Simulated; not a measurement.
# SiO2: the cell at several levels of theory, part 3 of 3

The system is SiO2 as a 2H monolayer, a generated structure that needn't be the ground state.

Plane waves.

## Step 6: Relaxation with HSE06

Start: the result of step 3.

The input, input.yaml:

```yaml
crystal:
  lattice:
    - [2.5989675079, 0.0, 0.0]
    - [-1.2994837539, 2.2507718854, 0.0]
    - [0.0, 0.0, 28.1290830376]
  atoms:
    - { symbol: Si, position: [0.3333333333, 0.6666666667, 0.3199535508] }
    - { symbol: O, position: [0.6666666667, 0.3333333333, 0.3579920144] }
    - { symbol: O, position: [0.6666666667, 0.3333333333, 0.2819150873] }
  periodic: [true, true, false]
kpoints:
  mp_grid: { grid: [9, 9, 1] }
hamiltonian:
  xc: hse06
scf:
  occupations: { method: fermi_dirac, width: 0.02 }
relax:
  f_tol: 0.005
  cell: {}
```

What it wrote, cut to the lines that bear on the results:

```text
[...]
Pseudopotentials: kind: paw
Pseudopotential: Si, paw, valence charge 4, recommended cutoff 420 eV (normal), Si.paw
Pseudopotential: O, paw, valence charge 6, recommended cutoff 420 eV (normal), O.paw
Functional definition: HSE06
[...]
Crystal: 3 atoms, lattice volume = 164.546 Å³
Basis set: ecut = 420 eV, 3305 PW (Γ), exchange–correlation on 36×36×384 points (8 copies of the dense FFT grid, shifted against one another)
[...]
  cell:  # Å, volume = 163.5935 Å³
    - [2.591432897801054, -2.8783851172545756e-11, -1.2171868901963127e-82]
    - [-1.2957164488755994, 2.2442467217128277, 1.3237756953894571e-82]
    - [-1.3173828069289985e-81, 8.938009682835793e-82, 28.1290830376]
  atoms:
    - { symbol: Si, position: [0.33333333333333337, 0.6666666666666667, 0.3199535508333334] }
    - { symbol: O, position: [0.6666666666666667, 0.33333333333333337, 0.35777909868981483] }
    - { symbol: O, position: [0.6666666666666667, 0.33333333333333337, 0.2821280029768518] }
```

Run time: 56 s. Hardware: 1 × NVIDIA H100 80GB HBM3 with 2 threads of AMD EPYC 7R13 (Zen 3), shared host; peak host memory 2.7 GiB.

The path of the relaxation:

```tsv
step	energy change (meV/atom)	largest force (eV/Å)	area (Å²/atom)
1	0.0	0.2810	1.950
2	-0.6	0.0810	1.948
3	-1.1	0.0060	1.940
4	-1.1	0.0001	1.939
5	-0.9	0.0004	1.939
```

The table lists every geometry solved, with passes on a fresh basis, whose energies don't compare exactly with the rows above.

```
                       before  after    change
                a (Å)   2.599  2.591   -0.29 %
       area (Å²/atom)   1.950  1.939   -0.58 %
shortest distance (Å)   1.843  1.836   -0.38 %
        thickness (Å)   2.140  2.128  -0.012 Å
```

## Step 7: All levels compared

What follows sums up all 3 parts.

```
 level  a (Å)  area (Å²/atom)  SCF geometries
   PBE  2.624           1.988              14
r2SCAN  2.599           1.950               5
PBEsol  2.603           1.957               8
   LDA  2.583           1.926               8
 HSE06  2.591           1.939               5
```

In words: The first relaxation changed the area by +40.1 % from the start. LDA gives the smallest cell and PBE the largest; they differ by 3.2 % in area, a mean of 1.6 % in length. The meshes differ: PBE 12×12×1, r2SCAN 12×12×1, PBEsol 12×12×1, LDA 12×12×1, HSE06 9×9×1.
